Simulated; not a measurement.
**NiAs-type BiW**

Level of theory: DFT, PBE, scalar-relativistic, no spin polarisation; plane waves to 420 eV with PAW datasets, 10×10×6 k-mesh, Gaussian smearing of 0.05 eV; PAW files: the program's generated set soft_2.

```cif
data_structure
_symmetry_space_group_name_H-M 'P 1'
_symmetry_Int_Tables_number 1
_cell_length_a 4.6262
_cell_length_b 4.6262
_cell_length_c 5.1528
_cell_angle_alpha 90.000
_cell_angle_beta 90.000
_cell_angle_gamma 120.000
_cell_volume 95.51
loop_
_atom_site_label
_atom_site_type_symbol
_atom_site_fract_x
_atom_site_fract_y
_atom_site_fract_z
_atom_site_occupancy
W1 W 0.00000 0.00000 0.00000 1
W2 W 0.00000 0.00000 0.50000 1
Bi1 Bi 0.33333 0.66667 0.25000 1
Bi2 Bi 0.66667 0.33333 0.75000 1
```

This is a trial structure made by placing the elements on a prototype's sites, so it needn't be the stable form.

The geometry was relaxed with PBE and stays fixed; the gap of the first row includes a band path, the others are on their meshes. A negative pressure means that the level wants a smaller cell.

```
                       level           k-mesh  gap (eV)  P (GPa)  rough cost (core-min)
                         PBE          10×10×6     metal      0.0                      –
                         LDA          10×10×6     metal     -7.2                   0.21
PBE with spin–orbit coupling          10×10×6     metal      0.2                    1.8
                      r²SCAN  10×10×6, 500 eV     metal     -2.5                    0.5
```

(1) Give the gap and the pressure for PBEsol (10×10×6).

Answer:

(1) Gap zero (metallic), pressure -4.7 GPa; cost roughly 12 core-seconds.

**Why the levels differ.**

To first order a pressure P at this geometry moves the equilibrium volume by ΔV/V ≈ P/B0, with B0 = 108 GPa from PBE's equation of state: r²SCAN −2.53/108.5 = −2.3 %, about 23.3 Å³/atom; PBEsol −4.67/108.5 = −4.3 %, about 22.8 Å³/atom; LDA −7.23/108.5 = −6.7 %, about 22.3 Å³/atom (from 23.88). These are estimates, not relaxations, and those over 6 % overshoot where the cell shrinks, since it stiffens.

The pressures rise from LDA over PBEsol to PBE. The gradient terms favour an uneven density and so weaken the binding; PBEsol's are smaller than PBE's, and LDA has none.

Pressures are a third of the stress tensor's trace; costs are rough, on shared cores (Arm Neoverse V2).
